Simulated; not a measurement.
Method: DFT PBE, scalar-relativistic, plane waves, PAW. Cutoff 420 eV, Γ-centred meshes of about 0.25 Å⁻¹ or finer for metals and 0.3 Å⁻¹ for insulators (2π included), Gaussian smearing. No spin polarisation.

Temperature and zero-point effects are left out.

Two forms of Si4C were relaxed alike.

1. Space group R3m (No. 160), trigonal, a = 3.539 Å, c = 44.580 Å. Si on its first site has 3 C at 2.12 Å and 1 Si at 2.35 Å; Si on its second site is surrounded by 4 Si at 2.26–2.35 Å; around Si on its third site lie 1 C at 1.91 Å and 3 Si at 2.27 Å; around Si on its fourth site lie 1 C at 1.89 Å and 3 C at 2.12 Å; C on its first site has 1 Si at 1.91 Å and 3 Si at 2.12 Å; 5 more sites not described.

2. Space group I4_1/a (No. 88), tetragonal, a = 7.942 Å, c = 5.051 Å. Si is surrounded by 1 C at 1.93 Å and 3 Si at 2.34–2.42 Å; C has 4 Si at 1.93 Å.

Question: Which form is favoured at zero pressure, and by what margin per atom?

Answer: Cell 2 is lower, by 186 meV/atom. Cell 1 has Si and C ordered on diamond sites, space group R3m (No. 160), 16.1 Å³/atom and no gap on its mesh; cell 2 has Si and C ordered on diamond sites, space group I4_1/a (No. 88), 15.9 Å³/atom and a gap of 0.83 eV. Counting Si atoms around C (those within 1.25 times the shortest such distance or 1.15 times the sum of covalent radii; a plus sign parts nearer from farther groups), cell 1 has C 1+3 and cell 2 has C 4. Cell 1 holds Si–Si nets (shortest 2.26 Å); cell 2 holds Si–Si bonds in all directions (shortest 2.34 Å). Even the lower one lies +0.10 eV/atom against the reference forms of the elements (uncorrected), so neither is stable at this level. Both come from trial cells of a structure search.

Kohn–Sham gaps at this level usually fall short of measured ones. Trial moments fell under 0.15 μB along the way in R3m; another start might hold them. With atoms moved at random, cell 2 came back. Cell 1 had no clear such test and can be a saddle point.

The tetragonal form wins by distributing strain better, not by making more Si–C bonds. In both cells carbon has four silicon neighbours on a diamond-type network, so the count of Si–C and Si–Si bonds is essentially the same, and the volumes are close. What differs is bond length. Carbon is much smaller than silicon, and in the layered R3m form both kinds of layer must share one in-plane lattice. This leaves three of carbon's four contacts stretched to 2.12 Å, while some Si–Si bonds are squeezed to 2.26 Å. Dispersed carbon in I4_1/a can instead draw in its neighbours to four equal bonds of 1.93 Å.

The same regular sp3 bonding probably helps keep the gap open, whereas weakened Si–C overlap and the polar stacking may both help close it in R3m. The positive formation energy fits the known chemistry, in which SiC is the only stable bulk compound of the two elements. Since SiC forms exothermically, separation into SiC and silicon should be favoured even more strongly than separation into the elements.

Wall times, where recorded: PBE single point (2 runs, 10 atoms), 48 to 50 s each on one thread; PBE cell relaxation (2 runs, 10 atoms), 42 s to 6.8 min each on one thread; PBE phonon run, 15 min on 3 threads. They ran on Intel Xeon at 2.7 GHz. Launch command of the longest: `dft run input.yaml --threads 3 --pin off --max-ram 7680MiB --backend cpu --events-out ev --progress --plain --runs-dir out`. The times give a sense of scale, and aren't a controlled comparison. The hosts were shared with other jobs. The program was a development build.
